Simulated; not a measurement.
An input:

```yaml
crystal:
  lattice:
    - [14.0, 0.0, 0.0]
    - [0.0, 14.4, 0.0]
    - [0.0, 0.0, 14.8]
  atoms:
    - { symbol: Ge, position: [0.5, 0.5, 0.5], spin: 0.01 }
  symmetry: { detect: false, time_reversal: true }
hamiltonian:
  xc: revpbe
  pseudopotentials:
    kind: paw
    paw:
      Ge: "pseudopotentials/Ge.paw"
basis:
  ecutwfc: 420
  fft_grid_basis: typed
kpoints:
  mp_grid: { grid: [1, 1, 1], shift: [0, 0, 0] }
magnetization:
  spin_polarized: true
scf:
  occupations: { method: fermi_dirac, width: 0.01 }
output:
  write_density: true
  write_potential: true
  elf: true
  volumetric_format: npy
```

Terminal output

```
Engine: dft, x86_64-unknown-linux-gnu
Pseudopotentials: kind: paw
Pseudopotential: Ge, paw, valence charge 14, recommended cutoff 420 eV (normal) 
Functional definition: revPBE
  parameter kappa = 1.245
  parameter beta = 0.06672455060314922
  exchange = pbe_x(kappa = kappa, mu = beta*pi^2/3)
  correlation = pbe_c(beta = beta)
Crystal: 1 atoms, lattice volume = 2983.680 Å³
Basis set: ecut = 420 eV, 58327 PW (Γ)
Bands: 12, of which v1, the nominal top of the filled ones, is band 7 counted from 1 (6 counted from 0)
Symmetry: 1 space group operations
k-points: 1
Non-local potential: Ge, projectors of the file, l = 0: 2, l = 1: 2, l = 2: 3, l = 3: 1
PAW form: soft (Blöchl's): semilocal exchange-correlation on the pseudo side does not see the compensation charge
PAW frozen core: Ge, regenerated for the run's functional, and the local potential with it (the file was generated under x = pbe(κ = 0.804, μ = 0.2195149727645171), c = pbe(β = 0.06672455060314922))
PAW one-centre angular grid: Ge, 590 points (default); XC on 64 Gauss nodes
Initial density: superposition of atomic densities (neutral atoms: chi_scale 0, normalization atom)
Starting moments: Σ|m| = 0.01 μB on 1 of 1 site
Initial wavefunctions: pseudopotential atomic-orbital guess
Functional: x = revpbe(κ = 1.245, μ = 0.2195149727645171), c = pbe(β = 0.06672455060314922)
iter 1 solved again at ethr=1.44e-6 eV; its pass at ethr=3.10e-3 eV (dr2=2.02e-4 eV) is discarded
SCF iter   1: F=—  HF=-4294.881597 eV  |F-HF|=—  |Δ(HF+E_count)|=         —  Δρ=2.87e-4 (↑2.54e-4 ↓2.87e-4)  dr2=2.22e-4  dr2_m=1.93e-3  M=0.181 μB ∫|m|=0.181 μB  β_m=1.00  ethr=1.44e-6  ⟨swp⟩=5.0  Hψ=222  notcnv=0
spin=Collinear: Resta preconditioning applied to the charge; magnetization (m = ρ↑ − ρ↓) channel mixes plain (no charge-response kernel on spin).
SCF iter   2: F=—  HF=-4294.993488 eV  |F-HF|=—  |Δ(HF+E_count)|=   1.12e-1  Δρ=2.77e-3 (↑2.77e-3 ↓2.77e-3)  dr2=7.21e-5  dr2_m=2.10e-1  M=2.000 μB ∫|m|=2.000 μB  β_m=1.00  ethr=1.44e-6  ⟨swp⟩=5.0  Hψ=63  notcnv=0
SCF iter   3: F=—  HF=-4295.649606 eV  |F-HF|=—  |Δ(HF+E_count)|=   6.56e-1  Δρ=2.54e-4 (↑2.54e-4 ↓2.05e-4)  dr2=3.73e-3  dr2_m=1.24e-3  M=2.000 μB ∫|m|=2.000 μB  β_m=1.00  ethr=5.15e-7  ⟨swp⟩=10.5  Hψ=114  notcnv=0  defer=1
SCF iter   4: F=—  HF=-4295.649688 eV  |F-HF|=—  |Δ(HF+E_count)|=   8.20e-5  Δρ=1.37e-4 (↑1.37e-4 ↓6.02e-5)  dr2=3.70e-3  dr2_m=6.62e-5  M=2.000 μB ∫|m|=2.000 μB  β_m=1.00  ethr=5.15e-7  ⟨swp⟩=6.0  Hψ=68  notcnv=0  defer=2
SCF iter   5: F=—  HF=-4295.650454 eV  |F-HF|=—  |Δ(HF+E_count)|=   7.65e-4  Δρ=4.60e-4 (↑4.60e-4 ↓7.95e-5)  dr2=1.54e-2  dr2_m=1.23e-3  M=2.000 μB ∫|m|=2.000 μB  β_m=1.00  ethr=5.15e-7  ⟨swp⟩=6.5  Hψ=66  notcnv=0  defer=2
SCF iter   6: F=—  HF=-4295.665971 eV  |F-HF|=—  |Δ(HF+E_count)|=   1.55e-2  Δρ=2.25e-3 (↑2.25e-3 ↓1.73e-4)  dr2=2.73e-1  dr2_m=3.02e-2  M=2.000 μB ∫|m|=2.000 μB  β_m=1.00  ethr=5.15e-7  ⟨swp⟩=4.0  Hψ=59  notcnv=0  defer=2
...
SCF 1 converged in 62 iterations: F = -4295.682136 eV  dr2 = 2.69e-9
iteration 62: the least curvature of the free energy that was read at this close is 0.004 (0.444 in the run's own bands): near zero (its residual is 0.005), and the free energy falls along no way that was tried (none was if the reading's last walks met no value under 0.05)
WARN: The output density's exchange-correlation potential varies sharply where the density is thin. Do not read a vacuum level from v_tot or v_xc, or from such a field of the output density. On a cell that repeats whose density bears no net charge and no dipole along the vacuum's axis use v_es (v_loc + v_h of the components); under efield.dipole_correction with no amplitude use v_es + v_field, which holds any external_charges[].barrier, or the levels of the report's work_function block, which leave it out; under a non-zero efield.amplitude the vacuum is tilted and has no level; on a cell that repeats and bears such a dipole with no correction it is tilted too, and efield.dipole_correction with no amplitude gives each side of its ramp a level where efield: is served; in a cell that repeats whose density bears a net charge (total_charge, or a fill off its count) it is curved and has none; of a slab under crystal.periodic whose density bears no net charge use v_es, which has a level on each side, short of where the two are joined; of another it falls or rises all the way out and has none; of a slab beside external_charges read slab_vacuum_level instead, which it has where they leave it neutral. The grid or the basis barely resolves most such structure, and the values can differ between equally converged runs; as a rule a tighter scf.convergence.dr2_threshold does not remove it. Where the density itself ripples (under the LDA too) a higher basis.ecutwfc lessens it. The files hold the spikes' plane waves up to the density's cutoff. Files: v_tot_of_output_density and the like, and their columns of v_z.tsv (output.write_potential); v_xc_of_output_density and the like, and their columns of v_comp_z.tsv (output.write_potential_components). Measured: with its Gaussian average of σ = 0.25 Å subtracted twice, the exchange-correlation potential is over 0.1 eV at 11595 of the grid points where the equally averaged density (valence and model cores) is under 1e-3 e/Å³, and 3.86 eV at the most among them, at an averaged density of 6.6e-5 e/Å³. The input density's (outcome.potential() and, of a run that writes arrays, v_tot and v_xc) is over 0.1 eV, so measured, at 11613 points of its own thin density, 3.86 eV at the most. See output.write_potential in the manual, Limitations
SCF converged after 62 iterations
Stability not told: the SCF's own minimisation came to no verdict on its close, and a probe of this close did not settle it; the lowest value that the minimisation read is 2.7e-2 (residual 1.6e-4): no lower mode is shown, and none is ruled out
Magnetization: 2.0000 μB (8.0000 up, 6.0000 down)
Absolute magnetization: 2.0136 μB (∫|ρ↑−ρ↓|, with the PAW one-centre terms)
Spin contamination: 0.0024 ħ² per cell (⟨S²⟩ above its minimum at these occupations)
Per-site moments (μB) at R_I (Å): [(1.9999294172276232, 5.775)]
Free energy (F): -4295.682136 eV
Harris-Foulkes:  -4295.682136 eV  (|F-HF|=3.31e-9)
Internal energy: -4295.682130 eV  (E = F + TS)
E sigma→0 (E₀):  -4295.682133 eV
Entropy (-TS):   -0.000006 eV (-0.006 meV/atom)
Fermi energy:    -4.148287 eV
--- Per-component energies (eV) ---
  E_band       = -320.289484
  E_kinetic    = 107.719026
  E_local      = -4415.224670  (includes V_loc(G=0)·N_el)
  E_nonlocal   = 412.997124
  E_hartree    = 1968.349870
  E_xc         = -73.139239
  E_vxc        = -60.459578  (∫ρ·V_xc dr)
  E_paw        = -2018.352314  (= ΣΔE_a)
  E_vpaw       = -302.023480  (= ΣTr[D̂ρ^β])
  E_aug_tail   = 0.000316  (compensation charges beyond the density's cutoff)
  E_ewald      = -277.901696
  E_core_change = -0.130548  (= ΣΔE_core)
  E_smearing   = -0.000006  (= −TS)
  E_closure    = 0.000000  (closes the sum)
  Σ components = -4295.682136   (vs F -4295.682136, Δ=0.00e0)
--- Band table (eV) ---
  k-point 0 ↑: bands = ["-29.1353", "-29.0678", "-29.0678", "-28.8384", "-28.8384", "-11.9936", "-4.2620", "-4.2619", "-4.0416", "-0.5627", "0.3323", "0.3659"]
  k-point 0 ↓: bands = ["-29.0701", "-28.9589", "-28.9589", "-28.6384", "-28.6384", "-10.5596", "-3.3227", "-2.4185", "-2.4184", "-0.0444", "0.6131", "0.7226"]
```

Launched by

```sh
dft run input.yaml --threads 4 --pin off --max-ram 8192MiB --backend cpu --events-out ev --progress --plain --runs-dir out
```

On 4 threads of Intel(R) Xeon(R) Platinum 8488C (Sapphire Rapids) (shared host) this took about 65 s of wall time and 240 s of CPU time, with 1.6 GiB at the peak.
